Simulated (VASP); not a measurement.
Wanted: the native input for a VASP 6.6.1 run.

```yaml
Task: single point
Functional: PBE
Dispersion: TS
Potentials_or_basis: VASP PAW PBE potentials, release 64 (Ge_d, H)
Cutoff: 520 eV
k_mesh: 6 × 6 × 4
Occupations: gaussian, width 0.05 eV
Spin: no spin polarisation
Further_INCAR_settings: ALGO = Normal; EDIFF = 1e-07
```

The structure of GeH lies in POSCAR:

```
GeH
1.0
    4.0616500000      0.0000000000      0.0000000000
   -2.0308250000      3.5174920000      0.0000000000
    0.0000000000      0.0000000000      4.9478500000
Ge H
2 2
Direct
    0.3333330000      0.6666670000      0.5737910000
    0.6666670000      0.3333330000      0.4262090000
    0.3333330000      0.6666670000      0.8860170000
    0.6666670000      0.3333330000      0.1139830000
```

Measurements of this composition are mostly on another form, of space group No. 186.

These files were run (other wordings do the same):

INCAR

```
SYSTEM = GeH
PREC = Accurate ; ENCUT = 520
EDIFF = 1E-7 ; ISMEAR = 0
SIGMA = 0.05 ; LREAL = .False.
LASPH = .True. ; NELM = 60
ALGO = Normal ; ISIF = 2
LWAVE = .False. ; LCHARG = .True.
GGA = PE ; IVDW = 2
LELF = .True. ; LVHAR = .True.
```

KPOINTS

```
regular mesh
0
Gamma
  6 6 4
  0 0 0
```

Potentials or basis: VASP PAW PBE potentials, release 64 (Ge_d, H).

Run with:

```console
$ cat potpaw_PBE.64/Ge_d/POTCAR potpaw_PBE.64/H/POTCAR > POTCAR
$ mpirun -np 1 vasp_std > vasp.out
```

Results of the run:

```json
{"Pressure": "-0.1 GPa", "Largest force": "0.012 eV/Å", "Band gap on the k mesh": "0.77 eV, direct", "Hirshfeld charges": "Ge +0.06; H -0.06 e", "Dispersion energy per atom": "-0.130 eV"}
```

It took 43 s on 1 thread of Intel(R) Xeon(R) Platinum 8488C (Sapphire Rapids), on a shared host, peak memory 0.18 GiB.
